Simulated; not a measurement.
This guess for SiGe2 is about to be relaxed.

```
Si Ge
1.0
    -1.97000    1.97000    8.35500
     1.97000   -1.97000    8.35500
     1.97000    1.97000   -8.35500
Si Ge
2 4
Direct
  0.20830 0.95830 0.25000
  0.79170 0.04170 0.75000
  0.12500 0.37500 0.75000
  0.54170 0.29170 0.25000
  0.87500 0.62500 0.25000
  0.45830 0.70830 0.75000
```

All numbers below come from an electronic-structure code, DFT PBE, scalar-relativistic, plane waves, PAW. Cutoff 420 eV, Gaussian smearing, Γ-centred meshes. Cell and atoms relax first on a coarse mesh, the cell is then made exact in the group found at 0.06 to 0.08 Å, and last on a converged mesh; the steps can't lower the symmetry of their start. No spin polarisation.

A guess keeps its type if space group and coordination stay and the shape of the cell changes little (axis ratios within about 15 %, angles within 6°); the volume may change.

Question: Does this structure survive the relaxation?

Answer: It keeps its type. The symmetry stays Imma (No. 74). The volume per atom grows by 4.5 %, from 21.6 to 22.6 Å³. The shortest distance goes from 2.41 Å (Si–Ge, Ge–Ge and Si–Si) to 2.40 Å (Si–Si). Counting neighbours within 15 % of an atom's shortest distance, the start has Ge 4, Si 4 and the end Ge 4, Si 4.

Energies over the elements count from the elements' standard structures at the same level, with no fitted energy shifts.

Question: At what energy does it end?

Answer: +0.014 eV/atom. The formation energy is too near zero to say whether this cell lies below the elements.

The last run used a 12×12×12 mesh for its 6-atom cell and Gaussian smearing of 0.02 eV. A later test with randomly moved atoms came back to the same energy, though modes that don't fit the test's cell weren't probed.

Of two of the runs behind this (PBE cell relaxation; inputs of 6 atoms), the shorter needed 2.4 min of wall time and the longer 11 min, on one thread of Intel Xeon at 2.5 GHz (Skylake/Cascade Lake). Launch command: `dft run input.yaml --threads 1 --pin off --max-ram 2560MiB --backend cpu --events-out ev --progress --plain --runs-dir out`. The hosts were shared, so the times are rough. The program was a development build.
